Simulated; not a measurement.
# CoSi8Ni3: the cost of one run

Program: an electronic-structure code. Level of theory: DFT PBE, scalar-relativistic, plane waves, PAW, unless a step names another level. These are calculated values, not measurements.

1 further run of the same task is left out (it didn't finish). Runs told in other sessions of the task aren't counted.

**1. The starting structure**

It takes space group P4/mmm (No. 123, tetragonal). The conventional cell has a = 3.837 Å, b = 3.837 Å, c = 10.753 Å, α = 90.00°, β = 90.00°, γ = 90.00°. Co (site symmetry 4/mmm) has 8 Si at 2.32 Å in its first shell of neighbours. Si (site symmetry 2mm) has 4 Ni at 2.33 to 2.35 Å in its first shell of neighbours. Si (site symmetry 2mm) is surrounded by 2 Co at 2.32 Å and 2 Ni at 2.37 Å and 6 Si at 2.63 to 2.71 Å. Ni (site symmetry 4mm) has 8 Si at 2.33 to 2.37 Å in its first shell of neighbours. Ni (site symmetry 4/mmm) has 8 Si at 2.35 Å in its first shell of neighbours.

As a file:

```
CELL_PARAMETERS angstrom
3.83678 0.00000 0.00000
0.00000 3.83678 0.00000
0.00000 0.00000 10.75346
ATOMIC_POSITIONS crystal
Co 0.50000 0.50000 0.50000
Si 0.50000 0.00000 0.87420
Si 0.00000 0.50000 0.12581
Si 0.50000 0.00000 0.37794
Si 0.00000 0.50000 0.62206
Si 0.50000 0.00000 0.12581
Si 0.00000 0.50000 0.37794
Si 0.50000 0.00000 0.62206
Si 0.00000 0.50000 0.87420
Ni 0.00000 0.00000 0.75156
Ni 0.50000 0.50000 0.00000
Ni 0.00000 0.00000 0.24844
```

The cell was relaxed beforehand at this level, from a generated guess; it needn't be the stable form of this composition. At a tolerance of 0.05 Å it has space group P4/mmm (No. 123); it has 13.19 Å³/atom, an uncorrected energy of -0.41 eV/atom over the elements and, on its mesh, gap none (metal).

**2. Level of theory: r2SCAN**

The input, input.yaml:

```yaml
crystal:
  lattice:
    - [3.83678, 0.0, 0.0]
    - [0.0, 3.83678, 0.0]
    - [0.0, 0.0, 10.753461]
  atoms:
    - { symbol: Co, position: [0.5, 0.5, 0.5] }
    - { symbol: Si, position: [0.5, 0.0, 0.874195] }
    - { symbol: Si, position: [0.0, 0.5, 0.125805] }
    - { symbol: Si, position: [0.5, 0.0, 0.377936] }
    - { symbol: Si, position: [0.0, 0.5, 0.622064] }
    - { symbol: Si, position: [0.5, 0.0, 0.125805] }
    - { symbol: Si, position: [0.0, 0.5, 0.377936] }
    - { symbol: Si, position: [0.5, 0.0, 0.622064] }
    - { symbol: Si, position: [0.0, 0.5, 0.874195] }
    - { symbol: Ni, position: [0.0, 0.0, 0.751557] }
    - { symbol: Ni, position: [0.5, 0.5, 0.0] }
    - { symbol: Ni, position: [0.0, 0.0, 0.248443] }
basis:
  ecutwfc: 500
kpoints:
  mp_grid: { grid: [10, 10, 4] }
  band_path:
    path:
      - [[0.0, 0.0, 0.0], [0.0, 0.5, 0.0], [0.5, 0.5, 0.0], [0.0, 0.0, 0.0], [0.0, 0.0, 0.5], [0.0, 0.5, 0.5], [0.5, 0.5, 0.5], [0.0, 0.0, 0.5]]
      - [[0.0, 0.5, 0.0], [0.0, 0.5, 0.5]]
      - [[0.5, 0.5, 0.0], [0.5, 0.5, 0.5]]
    npoints: 10
hamiltonian:
  xc: r2scan
scf:
  occupations: { method: gaussian, width: 0.1 }
  n_extra_bands: 30
output:
  forces: true
  stress: true
  eigenvalues: true
  populations: true
  dos: { projected: true, de: 0.02, nscf_kmesh: { grid: [12, 12, 5] } }
  bader: false
  write_density: true
  write_potential: true
  elf: true
  volumetric_format: npy
```

The run is started by

```
$ dft run input.yaml --threads 4 --pin off --max-ram 8192MiB --backend cpu --events-out ev --progress --plain --runs-dir out
```

What time and memory should one allow on 4 threads of Arm Neoverse V2, shared host?

About 73 s, with a peak of 1.6 GiB.
